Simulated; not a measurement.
CaCd2As2: reading a single point

```
Cd As Ca
1.0
     2.17528    3.76770    0.00000
    -2.17528    3.76770    0.00000
     0.00000    0.00000    7.36514
Cd As Ca
2 2 1
Direct
  0.33330 0.33340 0.63180
  0.66670 0.66660 0.36820
  0.33330 0.33340 0.26060
  0.66670 0.66660 0.73940
  0.00000 0.00000 0.00000
```

The numbers come from plane-wave PAW DFT: PBE, no spin polarisation, 420 eV, 7×7×4 Γ-centred k points, tetrahedron occupations. Nothing was relaxed.

(1) Which element gives electrons and which takes them?

(2) What is the formation energy?

(3) What do density and ELF say about some of the short contacts?

(4) Is there a gap, and of what kind?

Origin: a known structure type with other elements, at an estimated volume, so it need not be a known compound. Caveats: empty levels are not fully converged; forces and stress under tetrahedra may miss the slope of the energy.

Answers

(1) Bader charges in e: Ca +1.42, Cd +0.41, As -1.12. In the mean Ca gives up most and As takes most.

(2) -0.54 eV an atom against the elements' usual phases (free molecules for gases, crystals otherwise, with no correction for O₂ or N₂), so it is bound against them; other compounds may still compete. Relaxing would lower it.

(3) Cd–As at 2.63 Å: least valence density 0.37 e/Å³ and ELF 0.37 there. Ca–As at 3.16 Å: least valence density 0.12 e/Å³ and ELF 0.12 there, a closed-shell (ionic or weak) contact. Ca–Cd at 3.70 Å: least valence density 0.06 e/Å³ and ELF 0.05 there. These are pseudo-fields; inside the PAW spheres they differ from the all-electron ones.

(4) The gap is 0.20 eV, direct at the points sampled.

Time and hardware: the run behind this (5 atoms in its input) took 63 s of wall time on one thread (processor not recorded). The program was a development build.
